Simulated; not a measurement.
All numbers below come from an electronic-structure code, DFT PBE, scalar-relativistic, plane waves, PAW. All cells share a 420 eV cutoff and Γ-centred k meshes spaced at most about 0.3 Å⁻¹ (about 0.25 or finer for metals, 2π included). No spin polarisation.

All energies are static (0 K, no zero-point motion).

Two relaxed structures of LiB3Pt:

1.

```yaml
crystal:
  lattice:
    - [3.68118, 0.00000, 0.00000]
    - [-1.84059, 3.18800, 0.00000]
    - [0.00000, 0.00000, 4.30699]
  atoms:
    - { symbol: Li, position: [0.00000, 0.00000, 0.50000] }
    - { symbol: B, position: [0.50000, 0.00000, 0.50000] }
    - { symbol: B, position: [0.00000, 0.50000, 0.50000] }
    - { symbol: B, position: [0.50000, 0.50000, 0.50000] }
    - { symbol: Pt, position: [0.00000, 0.00000, 0.00000] }
```

2.

```yaml
crystal:
  lattice:
    - [4.14102, 0.00000, 0.00000]
    - [0.00000, 4.14102, 0.00000]
    - [0.00000, 0.00000, 4.14102]
  atoms:
    - { symbol: Li, position: [0.50000, 0.50000, 0.50000] }
    - { symbol: B, position: [0.50000, 0.00000, 0.00000] }
    - { symbol: B, position: [0.00000, 0.50000, 0.00000] }
    - { symbol: B, position: [0.00000, 0.00000, 0.50000] }
    - { symbol: Pt, position: [0.00000, 0.00000, 0.00000] }
```

Question: Which is lower in energy, and by how much?

Answer: Cell 1 is lower, by 56 meV/atom. Cell 1 has space group P6/mmm (No. 191), 10.1 Å³/atom and no gap on its mesh; cell 2 has the antiperovskite type, space group Pm-3m (No. 221), 14.2 Å³/atom and no gap. Counting B atoms around Li and Pt (those within 1.25 times the shortest such distance or 1.15 times the sum of covalent radii; the shortest distance is added where it is long for a bond), cell 1 has Li 6, Pt 12 from 2.8 Å and cell 2 has Li 12 from 2.9 Å, Pt 6. Cell 1 holds B–B nets (shortest 1.84 Å); in cell 2 the shortest B–B distance is 2.93 Å. The denser one is the lower, and pressure would at first widen the difference. Even the lower one lies +0.97 eV/atom against the reference forms of the elements (uncorrected), so neither is stable at this level. Both come from invented guesses.

Spin–orbit coupling, which can matter for Pt, is left out. Cells relaxed within their symmetry can be saddle points.
